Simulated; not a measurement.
The system is TePt.

```
Pt Te
1.0
     3.95488    0.00000    0.00000
    -1.97744    3.42502    0.00000
     0.00000    0.00000    3.85976
Pt Te
1 1
Direct
  0.00000 0.00000 0.00000
  0.66667 0.33333 0.50000
```

Measurements of this composition are mostly on another form, of space group No. 166.

- Program: an electronic-structure code
- Task: relaxation of cell and atoms
- Functional: r2SCAN
- Dispersion: D3(BJ)
- Potentials or basis: built-in PAW
- Cutoff: 500 eV (not typed: the program's choice for these potentials)
- k mesh: 8 × 8 × 7
- Occupations: fermi-dirac, width 0.05 eV
- Spin: no spin polarisation

At the start: volume 26.14 Å³/atom.

Task: How do energy, volume and symmetry change on relaxing?

Result: It ends after 7 steps and the volume is 21.78 Å³/atom (-16.7 %); space group P-6m2 (No. 187, to 0.05 Å).

The path:
| step | energy change (eV) | largest force (eV/Å) | volume (Å³) |
| --- | --- | --- | --- |
| 1 | 0.0000 | 0.0000 | 52.28 |
| 2 | -0.4409 | 0.0000 | 46.38 |
| 3 | -0.4979 | 0.0000 | 41.78 |
| 4 | -0.5248 | 0.0000 | 43.72 |
| 5 | -0.5256 | 0.0000 | 43.57 |
| 6 | -0.5256 | 0.0000 | 43.57 |
| 7 | -0.5245 | 0.0000 | 43.57 |

Final structure:
```xyz
2
Lattice="3.8012 0.0000 0.0000 -1.9006 3.2920 0.0000 0.0000 0.0000 3.4814" Properties=species:S:1:pos:R:3 pbc="T T T"
Pt    0.0000    0.0000    0.0000
Te    1.9006    1.0973    1.7407
```

Caveat: the volume moved by over 15 %; the plane-wave basis is chosen anew once the cell has moved, so the energies of steps on either side of that aren't comparable; pairwise dispersion overbinds metals, which lowers pressure and volume; the PAW data sets come from PBE, with cores solved anew for the run's functional, which leaves a small shift of forces and pressure; the dispersion damping was fitted for another functional or another form of the correction.

Run time: the r2SCAN+D3(BJ) cell relaxation behind this (2 atoms in its input) took 48 s on 2 threads of Arm Neoverse V1, with a peak memory of 0.5 GiB. Launch command: `dft run input.yaml --threads 2 --pin off --max-ram 5632MiB --backend cpu --events-out ev --progress --plain --runs-dir out`. The host was shared with other jobs. The program was a development build.
